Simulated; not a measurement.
Method: DFT PBE, scalar-relativistic, plane waves, PAW. All cells share a 420 eV cutoff and Γ-centred k meshes spaced at most about 0.3 Å⁻¹ (about 0.25 or finer for metals, 2π included). No spin polarisation.

Each guess is relaxed in cell and atoms at zero pressure, on a coarse mesh first where it starts far from rest and then on a converged one. The steps can't lower the symmetry of the start, but it can rise. Energies are static (0 K, no zero-point motion).

Two unrelaxed guesses for Ga2P3:

A.

```
CELL_PARAMETERS angstrom
3.56079 0.00000 0.00000
0.00000 3.56079 0.00000
0.00000 0.00000 6.59839
ATOMIC_POSITIONS crystal
Ga 0.50000 0.00000 0.25601
Ga 0.00000 0.50000 0.74399
P 0.00000 0.00000 0.00000
P 0.50000 0.00000 0.63162
P 0.00000 0.50000 0.36838
```

B.

```
CELL_PARAMETERS angstrom
4.62216 0.00000 0.00000
0.00000 4.62216 0.00000
0.00000 0.00000 4.62216
ATOMIC_POSITIONS crystal
Ga 0.00000 0.00000 0.00000
Ga 0.50000 0.50000 0.50000
P 0.00000 0.50000 0.50000
P 0.50000 0.00000 0.50000
P 0.50000 0.50000 0.00000
```

Question: Where do they end, and which end is lower?

Answer: A ends lower, by 0.69 eV/atom. A: P-4m2 at 16.7 Å³/atom → P-4m2 at 17.9 Å³/atom; B: Pm-3m at 19.7 Å³/atom → Pm-3m at 21.5 Å³/atom. Counting P atoms around Ga (those within 1.25 times the shortest such distance or 1.15 times the sum of covalent radii, 1.27 where that leaves under three; a plus sign parts nearer from farther groups; the shortest distance is added where it exceeds 1.18 times the sum of covalent radii; a slash parts the counts of unlike sites), the end of A has Ga 4+3 from 2.8 Å and the end of B has Ga 6/12 from 3.4 Å. The end of A holds P–P nets (shortest 2.28 Å); in the end of B the shortest P–P distance is 3.36 Å. End of A. Conventional cell: a = 3.373 Å, c = 7.858 Å. Ga is surrounded by 4 P at 2.78 Å, 4 Ga at 3.06 Å, 3 P at 3.35–3.41 Å and 4 Ga at 3.37 Å; around P on a site of symmetry -4m2 lie 4 P at 2.28 Å, 4 P at 3.37 Å and 4 Ga at 3.41 Å; around P on a site of symmetry 2mm lie 2 P at 2.28 Å, 4 Ga at 2.78 Å and 1 Ga at 3.35 Å. End of B. Conventional cell: a = 4.754 Å. Ga on its first site has 12 P at 3.36 Å (long against the sum of covalent radii); Ga on its second site has 6 P at 2.38 Å; around P lie 2 Ga at 2.38 Å, 4 Ga at 3.36 Å and 8 P at 3.36 Å.

Ends held by symmetry can be saddle points. Neither end is the lowest form computed: that has the tetradymite type, space group R-3m (No. 166) and lies 172 meV/atom below the better end. Even the lowest of the cells shown lies +0.16 eV/atom against the elements. In P-4m2, Pm-3m an odd number of electrons in the primitive cell allows no gap without spin; a larger cell or a magnetic state could open one. Some types were kept out of the candidates beforehand, so the set may lack a known form.
